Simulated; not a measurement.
**Cs$_{2}$P$_{3}$: reading a single point**

```
Cs P
1.0
    -4.84817    0.00000    4.53086
     4.84817    0.00000    4.53086
     0.00000    7.35649    4.53086
Cs P
4 6
Direct
  0.71800 0.28200 0.00000
  0.28200 0.71800 0.00000
  0.75000 0.25000 0.50000
  0.25000 0.75000 0.50000
  0.13330 0.13330 0.14700
  0.28030 0.28030 0.85300
  0.86670 0.86670 0.85300
  0.71970 0.71970 0.14700
  0.85190 0.85190 0.29620
  0.14810 0.14810 0.70380
```

Method: PBE, no spin polarisation; PAW, plane waves to 420 eV, 4×4×4 Γ-centred mesh, fermi-dirac occupations (width 0.1 eV), atoms fixed.

(1) What is the character of the valence top and the conduction bottom?

(2) Is there a gap, and of what kind?

(3) What is the formation energy?

(4) Is the cell too large or too small?

Origin: a known structure type with other elements, at an estimated volume, so it need not be a known compound.

## Answers

(1) Within 0.7 eV of the edges, the states project mainly on P p (89 %) below the gap and on P p (66 %) above it.

(2) The gap is 0.72 eV, direct at the points sampled.

(3) -0.47 eV an atom against the elements' usual phases (free molecules for gases, crystals otherwise, with no correction for O₂ or N₂), so it is bound against them; other compounds may still compete. Relaxing would lower it.

(4) The pressure is 2.5 GPa (compression positive), so with the atoms held at these fractions the cell would first expand. The principal stresses 1.9, 2.2, 3.4 GPa differ, so its shape would change too.

Run time: the run behind this (10 atoms in its input) took 2.3 min of wall time on one thread (processor not recorded). The program was a development build.
